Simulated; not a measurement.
# ZrF3: from a guess to a relaxed structure

Aim: relax a trial structure of ZrF3 and see where it ends.

Computed with an electronic-structure code (DFT PBE, scalar-relativistic, plane waves, PAW, unless a step's input says otherwise).

1 further run of the same task is left out (it didn't finish).

### 1 Starting point

Symmetry: P6/mmm, No. 191, hexagonal system. Conventional cell: a = 5.002 Å, b = 5.002 Å, c = 14.000 Å, α = 90.00°, β = 90.00°, γ = 120.00°. Zr (site symmetry 6/mmm) is surrounded by 6 F at 2.50 Å. Around F (site symmetry mmm) lie 4 F at 2.50 Å and 2 Zr at 2.50 Å.

Coordinates:

```xyz
4
Lattice="5.0016 0.0000 0.0000 -2.5008 4.3315 0.0000 0.0000 0.0000 14.0000" Properties=species:S:1:pos:R:3 pbc="T T F"
Zr    0.0000    0.0000    7.0000
F    -1.2504    2.1657    7.0000
F     2.5008    0.0000    7.0000
F     1.2504    2.1657    7.0000
```

Recipe of the guess: random sheet by layer group and Wyckoff sites. Its size is a rough estimate.

Only a and b are periodic; c spans vacuum, so the box's volume, pressure and space group aren't properties of the sheet.

### 2 A first look at the guess

File input.yaml:

```yaml
crystal:
  lattice:
    - [5.001571, 0.0, 0.0]
    - [-2.500786, 4.331488, 0.0]
    - [0.0, 0.0, 14.0]
  atoms:
    - { symbol: Zr, position: [0.0, 0.0, 0.5] }
    - { symbol: F, position: [0.0, 0.5, 0.5] }
    - { symbol: F, position: [0.5, 0.0, 0.5] }
    - { symbol: F, position: [0.5, 0.5, 0.5] }
  periodic: [true, true, false]
basis:
  ecutwfc: 420
kpoints:
  mp_grid: { grid: [6, 6, 1] }
hamiltonian:
  xc: pbe
scf:
  occupations: { method: gaussian, width: 0.1 }
  lower_state_search: "off"
output:
  forces: true
  stress: true
  eigenvalues: true
```

Command:

```console
$ dft run input.yaml --threads 1 --pin off --max-ram 2048MiB --backend cpu --events-out ev --progress --plain --runs-dir out
```

The log of the run, shortened:

```text
[...]
SCF converged after 8 iterations
Free energy (F): -6608.363026 eV
[...]
E sigma→0 (E₀):  -6608.339615 eV
Entropy (-TS):   -0.046821 eV (-11.705 meV/atom)
Fermi energy:    -4.517353 eV
[...]
--- Forces (eV/Å), atoms counted from 1 ---
  atom   1  Zr    -0.00000000    -0.00000000     0.00000000
  atom   2  F      0.00000000     0.00000000     0.00000000
  atom   3  F      0.00000000     0.00000000     0.00000000
  atom   4  F      0.00000000     0.00000000     0.00000000
[...]
--- 2D stress c σ (N/m, compression-positive) ---
       -9.530845       0.000000       0.000000
        0.000000      -9.530845       0.000000
        0.000000       0.000000       0.000000
  P = ½ c Tr σ = -9.5308 N/m
--- Band table (eV; the first three rows and the last of 7) ---
  k-point 0: bands = ["-56.2153", "-34.0191", "-34.0191", "-33.9891", "-26.8310", "-26.0665", "-26.0665", "-9.2103", "-9.2103", "-9.0804", "-8.3802", "-7.4705", "-7.3657", "-7.3657", "-5.9220", "-5.9220", "-4.6340", "-4.1497", "-4.1497", "-3.5402", "-3.5402"]
[...]
```

Wall time 4.7 s (1 thread of Arm Neoverse V2, shared host); peak memory 0.56 GiB.

Read-out: largest force 0.00 eV/Å, gap on this mesh none (metal). A cheap, loose relaxation comes first.

### 3 Rough relaxation on the coarse mesh

Edit input.yaml of step 2 so:

```diff
@@ -24 +24,6 @@
   eigenvalues: true
+relax:
+  adjacent_minimum: "off"
+  f_tol: 0.04
+  max_steps: 70
+  cell: { stress_2d_tol: 0.16 }
```

Command:

```console
$ dft run input.yaml --threads 1 --pin off --max-ram 2048MiB --backend cpu --events-out ev --progress --plain --runs-dir out
```

The log of the run:

```text
Warning: crystal.periodic: the lattice vector that does not repeat stood 0.000° off the slab's normal, 14.000 Å along it as the deck builds it. The run solves the slab on a vector along the normal, 23.800 Å long, with every atom where it was (on the deck's vector they left 14.00 Å outside them, and the widest stretch free of ions among them is 0.00 Å). A fractional position that the run reports is one of the run's cell, which starts as this one, and not of the deck's: it goes into a deck with that cell's vectors. The slab on that cell runs as it stands in a deck that lists each atom with its symbol and moment, types crystal.periodic and leaves out crystal.checkpoint, crystal.saddle_side, crystal.structure_sha256, crystal.space_group, crystal.setting, crystal.reduce_to_primitive, crystal.supercell, crystal.defects and each atom's wyckoff. Where those keys changed the vectors of the plane, lay the indices of each lattice_plane and lattice_line anew on these rows. Along the normal they count this vector already. An outside_sphere can name other atoms there (type this run's as sites). In the order of the run's atom list the slab is: crystal.lattice: [[5.001571, 0.0, 0.0], [-2.500786, 4.331488, 0.0], [0.0, -0.0, 23.8]]; position: [0.0, 0.0, 0.2941176470588235]; position: [0.0, 0.49999999999999994, 0.2941176470588235]; position: [0.49999999999999994, 0.0, 0.2941176470588235]; position: [0.49999999999999994, 0.49999999999999994, 0.2941176470588235];
Warning: RAYON_NUM_THREADS=1 ignored (pool sized by the plan → 1); use --threads N
crystal.periodic: the lattice vector that does not repeat stood 0.000° off the slab's normal, 14.000 Å along it as the deck builds it. The run solves the slab on a vector along the normal, 23.800 Å long, with every atom where it was (on the deck's vector they left 14.00 Å outside them, and the widest stretch free of ions among them is 0.00 Å). A fractional position that the run reports is one of the run's cell, which starts as this one, and not of the deck's: it goes into a deck with that cell's vectors. The slab on that cell runs as it stands in a deck that lists each atom with its symbol and moment, types crystal.periodic and leaves out crystal.checkpoint, crystal.saddle_side, crystal.structure_sha256, crystal.space_group, crystal.setting, crystal.reduce_to_primitive, crystal.supercell, crystal.defects and each atom's wyckoff. Where those keys changed the vectors of the plane, lay the indices of each lattice_plane and lattice_line anew on these rows. Along the normal they count this vector already. An outside_sphere can name other atoms there (type this run's as sites). In the order of the run's atom list the slab is: crystal.lattice: [[5.001571, 0.0, 0.0], [-2.500786, 4.331488, 0.0], [0.0, -0.0, 23.8]]; position: [0.0, 0.0, 0.2941176470588235]; position: [0.0, 0.49999999999999994, 0.2941176470588235]; position: [0.49999999999999994, 0.0, 0.2941176470588235]; position: [0.49999999999999994, 0.49999999999999994, 0.2941176470588235];
Engine: dft, aarch64-unknown-linux-gnu
Pseudopotentials: kind: paw
Pseudopotential: Zr, paw, valence charge 12, recommended cutoff 420 eV (normal), Zr.paw
Pseudopotential: F, paw, valence charge 7, recommended cutoff 420 eV (normal), F.paw
Functional definition: PBE
  parameter kappa = 0.804
  parameter beta = 0.06672455060314922
  exchange = pbe_x(kappa = kappa, mu = beta*pi^2/3)
  correlation = pbe_c(beta = beta)
Crystal: 4 atoms, lattice volume = 515.609 Å³
Basis set: ecut = 420 eV, 10165 PW (Γ), exchange–correlation on 72×72×320 points (8 copies of the dense FFT grid, shifted against one another)
Bands: 21, of which v1, the nominal top of the filled ones, is band 17 counted from 1 (16 counted from 0)
Symmetry: 24 space group operations
Space group: P6/mmm (ITA 191), of the structure as read, at distance tolerance 8.0e-5 Å
k-points: 7 of 36
Non-local potential: Zr, projectors of the file, l = 0: 3, l = 1: 2, l = 2: 2, l = 3: 2
Non-local potential: F, projectors of the file, l = 0: 2, l = 1: 2, l = 2: 1
PAW form: soft (Blöchl's): semilocal exchange-correlation on the pseudo side does not see the compensation charge
PAW one-centre angular grid: Zr, 590 points (default); XC on 64 Gauss nodes
PAW one-centre angular grid: F, 110 points (default); XC on 64 Gauss nodes
Initial density: superposition of atomic densities (neutral atoms: chi_scale 0, normalization atom), corrected by the library's trained network
Initial wavefunctions: pseudopotential atomic-orbital guess
Functional: x = pbe(κ = 0.804, μ = 0.2195149727645171), c = pbe(β = 0.06672455060314922)
SCF iter   1: F=—  HF=-6608.359462 eV  |F-HF|=—  |Δ(HF+E_count)|=         —  Δρ=3.17e-3  dr2=3.93e-2  ethr=1.77e-3  ⟨swp⟩=8.3  Hψ=845  notcnv=0
preconditioner: auto → LDOS  [metal: Δε(μ)=0.035 eV  Ē_g=4.423 eV  σ=0.100 eV  W_gap=0.19  n_scr=54 (ndim 8)  ℏωp=7.1 eV  f_vac=0.823  D(μ)=9.49/eV (n_scr^D=66)  β→1.0]
SCF iter   2: F=—  HF=-6608.384585 eV  |F-HF|=—  |Δ(HF+E_count)|=   2.51e-2  Δρ=4.66e-3  dr2=1.13e-1  ethr=1.19e-4  ⟨swp⟩=2.0  Hψ=322  notcnv=0
SCF iter   3: F=—  HF=-6608.367350 eV  |F-HF|=—  |Δ(HF+E_count)|=   1.72e-2  Δρ=2.36e-3  dr2=2.28e-2  ethr=1.19e-4  ⟨swp⟩=2.9  Hψ=272  notcnv=0
SCF iter   4: F=—  HF=-6608.362988 eV  |F-HF|=—  |Δ(HF+E_count)|=   4.36e-3  Δρ=6.23e-4  dr2=2.30e-3  ethr=6.92e-5  ⟨swp⟩=3.6  Hψ=349  notcnv=0
SCF iter   5: F=—  HF=-6608.362913 eV  |F-HF|=—  |Δ(HF+E_count)|=   7.47e-5  Δρ=2.06e-4  dr2=4.54e-4  ethr=6.97e-6  ⟨swp⟩=2.1  Hψ=178  notcnv=0
SCF iter   6: F=—  HF=-6608.362866 eV  |F-HF|=—  |Δ(HF+E_count)|=   4.74e-5  Δρ=4.48e-5  dr2=1.22e-5  ethr=1.38e-6  ⟨swp⟩=2.0  Hψ=240  notcnv=0
SCF iter   7: F=—  HF=-6608.363026 eV  |F-HF|=—  |Δ(HF+E_count)|=   1.60e-4  Δρ=2.17e-5  dr2=9.81e-7  ethr=3.70e-8  ⟨swp⟩=2.7  Hψ=280  notcnv=0
SCF iter   8: F=-6608.363026 eV  HF=-6608.363026 eV  |F-HF|=5.63e-8  |Δ(HF+E_count)|=   1.35e-7  Δρ=4.58e-6  dr2=4.80e-8  ethr=3.03e-10  ⟨swp⟩=5.6  Hψ=888  notcnv=0
SCF 1 converged in 8 iterations: F = -6608.363026 eV  dr2 = 4.80e-8
relax step   1: F+E_penalty+E_count = -6608.36302586 eV  Δ(F+E_penalty+E_count) = +0.000e0 eV  max|allowed force component| = 6.059e-24 eV/Å  Δτ_max = 0.0000 Å  P = -9.531 N/m  Ω = 515.609 Å³  fix = [c, alpha, beta]  reactions: c -0.000 N/m  (8 SCF iters, dr2 threshold 1.00e-7 eV, accepted)
Crystal: 4 atoms, lattice volume = 466.563 Å³
Basis set: ecut = 420 eV, 9025 PW (Γ), exchange–correlation on 72×72×320 points (8 copies of the dense FFT grid, shifted against one another)
Initial density: handed on by an earlier stage of this run
Initial wavefunctions: those handed on with the density
iter 1 solved again at ethr=1.75e-4 eV; its pass at ethr=3.10e-3 eV (dr2=5.78e-2 eV) is discarded
SCF iter   1: F=—  HF=-6609.508395 eV  |F-HF|=—  |Δ(HF+E_count)|=         —  Δρ=4.00e-3  dr2=5.58e-2  ethr=1.75e-4  ⟨swp⟩=2.0  Hψ=1033  notcnv=0
preconditioner: auto → LDOS  [metal: Δε(μ)=0.061 eV  Ē_g=5.468 eV  σ=0.100 eV  W_gap=0.32  n_scr=54 (ndim 8)  ℏωp=7.5 eV  f_vac=0.814  D(μ)=7.66/eV (n_scr^D=54)  β→1.0]
SCF iter   2: F=—  HF=-6609.563229 eV  |F-HF|=—  |Δ(HF+E_count)|=   5.48e-2  Δρ=9.21e-3  dr2=2.95e-1  ethr=1.69e-4  ⟨swp⟩=2.1  Hψ=267  notcnv=0  recentre
SCF iter   3: F=—  HF=-6609.498225 eV  |F-HF|=—  |Δ(HF+E_count)|=   6.50e-2  Δρ=1.15e-3  dr2=5.45e-3  ethr=1.69e-4  ⟨swp⟩=2.1  Hψ=323  notcnv=0
SCF iter   4: F=—  HF=-6609.497583 eV  |F-HF|=—  |Δ(HF+E_count)|=   6.42e-4  Δρ=2.49e-4  dr2=5.31e-4  ethr=1.65e-5  ⟨swp⟩=3.3  Hψ=285  notcnv=0
SCF iter   5: F=—  HF=-6609.497555 eV  |F-HF|=—  |Δ(HF+E_count)|=   2.82e-5  Δρ=9.05e-5  dr2=6.59e-5  ethr=1.61e-6  ⟨swp⟩=2.6  Hψ=188  notcnv=0
SCF iter   6: F=—  HF=-6609.497702 eV  |F-HF|=—  |Δ(HF+E_count)|=   1.48e-4  Δρ=1.78e-5  dr2=2.97e-6  ethr=2.00e-7  ⟨swp⟩=2.1  Hψ=216  notcnv=0
SCF iter   7: F=-6609.497704 eV  HF=-6609.497704 eV  |F-HF|=1.40e-7  |Δ(HF+E_count)|=   1.32e-6  Δρ=3.41e-6  dr2=1.20e-7  ethr=1.21e-9  ⟨swp⟩=6.9  Hψ=903  notcnv=0
SCF 2 converged in 7 iterations: F = -6609.497704 eV  dr2 = 1.20e-7
relax step   2: F+E_penalty+E_count = -6609.49770378 eV  Δ(F+E_penalty+E_count) = -1.135e0 eV  max|allowed force component| = 2.419e-29 eV/Å  Δτ_max = 0.0000 Å  P = -7.412 N/m  Ω = 466.563 Å³  energy of the carried Pulay correction = +2.511e-2 eV  fix = [c, alpha, beta]  reactions: c -0.000 N/m  (7 SCF iters, dr2 threshold 4.00e-7 eV, accepted)
Crystal: 4 atoms, lattice volume = 419.967 Å³
Basis set: ecut = 420 eV, 8209 PW (Γ), exchange–correlation on 72×72×320 points (8 copies of the dense FFT grid, shifted against one another)
iter 1 solved again at ethr=2.44e-4 eV; its pass at ethr=3.10e-3 eV (dr2=8.04e-2 eV) is discarded
SCF iter   1: F=—  HF=-6610.199933 eV  |F-HF|=—  |Δ(HF+E_count)|=         —  Δρ=5.14e-3  dr2=7.78e-2  ethr=2.44e-4  ⟨swp⟩=2.0  Hψ=1007  notcnv=0
preconditioner: auto → LDOS  [insulator: Δε(μ)=0.102 eV  Ē_g=6.560 eV  σ=0.100 eV  W_gap=0.50  n_scr=42 (ndim 8)  ℏωp=7.9 eV  f_vac=0.811  D(μ)=5.49/eV (n_scr^D=10)  ε∞_Penn≈2.4  β→1.0]
SCF iter   2: F=—  HF=-6610.257633 eV  |F-HF|=—  |Δ(HF+E_count)|=   5.77e-2  Δρ=1.04e-2  dr2=3.11e-1  ethr=2.36e-4  ⟨swp⟩=2.7  Hψ=271  notcnv=0  recentre
SCF iter   3: F=—  HF=-6610.182402 eV  |F-HF|=—  |Δ(HF+E_count)|=   7.52e-2  Δρ=1.47e-3  dr2=7.35e-3  ethr=2.36e-4  ⟨swp⟩=2.4  Hψ=326  notcnv=0
SCF iter   4: F=—  HF=-6610.180999 eV  |F-HF|=—  |Δ(HF+E_count)|=   1.40e-3  Δρ=2.91e-4  dr2=5.46e-4  ethr=2.23e-5  ⟨swp⟩=3.0  Hψ=286  notcnv=0
SCF iter   5: F=—  HF=-6610.180995 eV  |F-HF|=—  |Δ(HF+E_count)|=   3.59e-6  Δρ=1.02e-4  dr2=8.15e-5  ethr=1.66e-6  ⟨swp⟩=2.1  Hψ=223  notcnv=0
SCF iter   6: F=—  HF=-6610.181133 eV  |F-HF|=—  |Δ(HF+E_count)|=   1.38e-4  Δρ=2.58e-5  dr2=4.94e-6  ethr=2.47e-7  ⟨swp⟩=2.3  Hψ=239  notcnv=0
iter 7 did not close the SCF: its close was put off until two iterations running show no level that it waits for move by more than its bar (scf_convergence_deferred on its scf_iter line)
SCF iter   7: F=-6610.181134 eV  HF=-6610.181134 eV  |F-HF|=1.70e-7  |Δ(HF+E_count)|=   4.80e-7  Δρ=3.84e-6  dr2=2.63e-7  ethr=1.21e-9  ⟨swp⟩=7.7  Hψ=947  notcnv=0
SCF iter   8: F=-6610.181134 eV  HF=-6610.181134 eV  |F-HF|=1.67e-8  |Δ(HF+E_count)|=   1.97e-7  Δρ=1.82e-6  dr2=7.94e-9  ethr=7.97e-10  ⟨swp⟩=2.7  Hψ=503  notcnv=0
SCF 3 converged in 8 iterations: F = -6610.181134 eV  dr2 = 7.94e-9
relax step   3: F+E_penalty+E_count = -6610.18113405 eV  Δ(F+E_penalty+E_count) = -6.834e-1 eV  max|allowed force component| = 6.521e-29 eV/Å  Δτ_max = 0.0000 Å  P = -2.716 N/m  Ω = 419.967 Å³  energy of the carried Pulay correction = +5.141e-2 eV  fix = [c, alpha, beta]  reactions: c -0.000 N/m  (8 SCF iters, dr2 threshold 4.00e-7 eV, accepted)
[... 12 lines left out ...]
relax step   4: F+E_penalty+E_count = -6610.23993104 eV  Δ(F+E_penalty+E_count) = -5.880e-2 eV  max|allowed force component| = 1.683e-29 eV/Å  Δτ_max = 0.0000 Å  P = +1.586 N/m  Ω = 396.133 Å³  energy of the carried Pulay correction = +6.590e-2 eV  fix = [c, alpha, beta]  reactions: c +0.000 N/m  (7 SCF iters, dr2 threshold 4.00e-7 eV, accepted)
[... 12 lines left out ...]
relax step   5: F+E_penalty+E_count = -6610.25100242 eV  Δ(F+E_penalty+E_count) = -1.107e-2 eV  max|allowed force component| = 1.367e-29 eV/Å  Δτ_max = 0.0000 Å  P = +0.051 N/m  Ω = 403.589 Å³  energy of the carried Pulay correction = +6.129e-2 eV  fix = [c, alpha, beta]  reactions: c +0.000 N/m  (6 SCF iters, dr2 threshold 4.00e-7 eV, accepted)
[... 14 lines left out ...]
relax step   6: F+E_penalty+E_count = -6610.23890369 eV  Δ(F+E_penalty+E_count) = +1.210e-2 eV  max|allowed force component| = 3.892e-29 eV/Å  Δτ_max = 0.0000 Å  P = -0.177 N/m  Ω = 403.589 Å³  fix = [c, alpha, beta]  reactions: c -0.000 N/m  stress off target by 1.77e-1 N/m on what of the cell is left free  SCF on the basis re-selected at this cell (its energy is not comparable with the rows above)  (9 SCF iters)
[... 10 lines left out ...]
relax step   7: F+E_penalty+E_count = -6610.23956345 eV  Δ(F+E_penalty+E_count) = -6.598e-4 eV  max|allowed force component| = 6.363e-29 eV/Å  Δτ_max = 0.0000 Å  P = +0.002 N/m  Ω = 402.698 Å³  energy of the carried Pulay correction = +4.549e-4 eV  fix = [c, alpha, beta]  reactions: c +0.000 N/m  (5 SCF iters, dr2 threshold 7.85e-8 eV, accepted)
iter 1 solved again at ethr=9.78e-8 eV; its pass at ethr=3.10e-3 eV (dr2=3.23e-5 eV) is discarded
SCF iter   1: F=—  HF=-6610.238802 eV  |F-HF|=—  |Δ(HF+E_count)|=         —  Δρ=1.04e-5  dr2=1.06e-7  ethr=9.78e-8  ⟨swp⟩=5.0  Hψ=1483  notcnv=0
preconditioner: auto → LDOS  [insulator: Δε(μ)=0.129 eV  Ē_g=6.846 eV  σ=0.100 eV  W_gap=0.60  n_scr=42 (ndim 8)  ℏωp=8.1 eV  f_vac=0.811  D(μ)=4.35/eV (n_scr^D=10)  ε∞_Penn≈2.4  β→1.0]
SCF iter   2: F=—  HF=-6610.239094 eV  |F-HF|=—  |Δ(HF+E_count)|=   2.92e-4  Δρ=1.01e-5  dr2=2.45e-7  ethr=3.22e-10  ⟨swp⟩=4.0  Hψ=373  notcnv=0
SCF iter   3: F=—  HF=-6610.239094 eV  |F-HF|=—  |Δ(HF+E_count)|=   3.57e-8  Δρ=4.41e-6  dr2=7.03e-8  ethr=3.22e-10  ⟨swp⟩=2.3  Hψ=239  notcnv=0
SCF iter   4: F=—  HF=-6610.239094 eV  |F-HF|=—  |Δ(HF+E_count)|=   1.51e-8  Δρ=1.53e-6  dr2=9.22e-9  ethr=2.13e-10  ⟨swp⟩=2.1  Hψ=219  notcnv=0
SCF iter   5: F=—  HF=-6610.239094 eV  |F-HF|=—  |Δ(HF+E_count)|=  7.55e-11  Δρ=3.23e-7  dr2=8.07e-10  ethr=2.79e-11  ⟨swp⟩=2.1  Hψ=237  notcnv=0
SCF iter   6: F=-6610.239094 eV  HF=-6610.239094 eV  |F-HF|=2.18e-11  |Δ(HF+E_count)|=  5.46e-12  Δρ=6.53e-8  dr2=1.62e-11  ethr=1.24e-12  ⟨swp⟩=8.1  Hψ=733  notcnv=0
SCF 8 converged in 6 iterations: F = -6610.239094 eV  dr2 = 1.62e-11
relax step   8: F+E_penalty+E_count = -6610.23909352 eV  Δ(F+E_penalty+E_count) = +4.699e-4 eV  max|allowed force component| = 5.680e-29 eV/Å  Δτ_max = 0.0000 Å  P = -0.004 N/m  Ω = 402.698 Å³  fix = [c, alpha, beta]  reactions: c -0.000 N/m  stress off target by 3.67e-3 N/m on what of the cell is left free  SCF on the basis re-selected at this cell (its energy is not comparable with the rows above)  (6 SCF iters)
basis re-selected at this cell: Δ(F+E_penalty+E_count) = +4.699e-4 eV, ΔP = -0.006 N/m vs the last step (what re-selecting the basis moved, of the pressure what is left beyond the Pulay correction that the steps carried, after the strain that the cell walked since its last selection, with what the two solves' SCF thresholds leave and, on support functions, any second-order correction that the steps lacked; it is no measure of the basis error at this ecutwfc). This SCF's stress stands 3.67e-3 N/m from its target on what of the cell is left free (relax.cell.stress_2d_tol is 1.60e-1 N/m) and its largest allowed force component is 5.68e-29 eV/Å (relax.f_tol is 4.00e-2 eV/Å): within both
SCF converged after 6 iterations
Free energy (F): -6610.239094 eV
Harris-Foulkes:  -6610.239094 eV  (|F-HF|=2.18e-11)
Internal energy: -6610.217364 eV  (E = F + TS)
E sigma→0 (E₀):  -6610.228229 eV
Entropy (-TS):   -0.021730 eV (-5.432 meV/atom)
Fermi energy:    -3.847292 eV
--- Per-component energies (eV) ---
  E_band       = -638.365492
  E_kinetic    = 947.847734
  E_local      = -33695.688826  (includes V_loc(G=0)·N_el)
  E_nonlocal   = 298.541305
  E_hartree    = 16291.269776
  E_xc         = -398.716603
  E_vxc        = -494.529465  (∫ρ·V_xc dr)
  E_paw        = -3554.572865  (= ΣΔE_a)
  E_vpaw       = -277.081729  (= ΣTr[D̂ρ^β])
  E_aug_tail   = 0.006174  (compensation charges beyond the density's cutoff)
  E_ewald      = 13501.095942
  E_smearing   = -0.021730  (= −TS)
  E_closure    = 0.000000  (closes the sum)
  Σ components = -6610.239094   (vs F -6610.239094, Δ=0.00e0)
--- Forces (eV/Å), atoms counted from 1 ---
  atom   1  Zr     0.00000000     0.00000000     0.00000000
  atom   2  F      0.00000000     0.00000000     0.00000000
  atom   3  F     -0.00000000    -0.00000000     0.00000000
  atom   4  F      0.00000000    -0.00000000     0.00000000
  max |Σ_I F_I| component: 2.52e-29 eV/Å
--- 2D stress c σ (N/m, compression-positive) ---
       -0.003675       0.000000       0.000000
        0.000000      -0.003675       0.000000
        0.000000       0.000000      -0.000000
  P = ½ c Tr σ = -0.0037 N/m
--- Band table (eV; the first three rows and the last of 7) ---
  k-point 0: bands = ["-55.0538", "-32.9858", "-32.9858", "-32.9606", "-28.5677", "-26.9391", "-26.9391", "-11.1913", "-10.2789", "-10.2789", "-9.8674", "-8.1483", "-8.1483", "-7.9960", "-5.7806", "-5.7806", "-4.2338", "-3.3543", "-3.3543", "-1.8972", "-1.8972"]
  k-point 1: bands = ["-55.0530", "-33.0796", "-33.0115", "-32.9596", "-28.3606", "-26.9906", "-26.8625", "-11.0080", "-10.6044", "-10.3034", "-9.8492", "-8.4655", "-8.3131", "-8.2086", "-6.2169", "-5.8512", "-4.1217", "-3.2251", "-3.0596", "-1.6203", "-1.1164"]
  k-point 2: bands = ["-55.0514", "-33.2509", "-33.0616", "-32.9575", "-27.9059", "-27.1445", "-26.7083", "-11.5695", "-10.4416", "-10.0326", "-9.7974", "-9.1089", "-8.6270", "-8.3222", "-7.2519", "-5.9813", "-3.8832", "-2.9704", "-2.4750", "-1.1937", "-0.3683"]
  k-point 6: bands = ["-55.0502", "-33.2383", "-33.2383", "-32.9559", "-27.2696", "-27.2696", "-26.8867", "-11.2343", "-10.7625", "-10.7625", "-9.4128", "-9.4128", "-8.3134", "-8.3134", "-8.1715", "-6.4186", "-3.6843", "-2.4163", "-2.4163", "0.3555", "0.3555"]
--- Relaxed structure (6 steps of the walk, 6 accepted, 2 SCFs on fresh bases) ---
  F+E_penalty+E_count = -6610.23909352 eV   max|allowed force component| = 5.680e-29 eV/Å   (the final SCF, on the basis selected at the relaxed cell)
  cell:  # Å, volume = 402.6976 Å³
    - [4.420137144838076, 2.5511656609729847e-7, 1.6964635182411927e-80]
    - [-2.2100687933564656, 3.827950928082708, 5.176271681133849e-81]
    - [8.072629069194207e-80, 7.504914291422732e-80, 23.8]
  atoms:
    - { symbol: Zr, position: [-4.266212570608261e-34, -2.371385091755095e-34, 0.2941176470588235] }
    - { symbol: F, position: [-8.254730242155264e-81, 0.4999999999999999, 0.2941176470588235] }
    - { symbol: F, position: [0.4999999999999999, -6.617444900424222e-24, 0.2941176470588235] }
    - { symbol: F, position: [0.49999999999999994, 0.4999999999999999, 0.2941176470588235] }
```

It took 39 s on 1 thread of Arm Neoverse V2, shared host; peak memory 0.58 GiB.

The steps of the relaxation:

```tsv
step	energy from step 1 (eV/cell)	largest force component (eV/Å)	area (Å²)
1	0.0000	0.0000	21.664
2	-1.1347	0.0000	19.603
3	-1.8181	0.0000	17.646
4	-1.8769	0.0000	16.644
5	-1.8880	0.0000	16.958
6	-1.8759	0.0000	16.958
7	-1.8765	0.0000	16.920
8	-1.8761	0.0000	16.920
```

Step 1 is the start. The plane-wave basis is chosen anew at steps 6, 8, where the geometry repeats and the energy can jump. The program itself set the box along c to 23.8 Å, to cut off the images.

```tsv
	before	after
a (Å)	5.002	4.420
b (Å)	5.002	4.420
γ (°)	120.0	120.0
area (Å²/atom)	5.42	4.23
thickness between outermost nuclei (Å)	0.00	0.00
shortest distance (Å)	2.501	2.210
layer group	p6/mmm (No. 80)	p6/mmm (No. 80)
```

(Continued in part 2 of 2.)
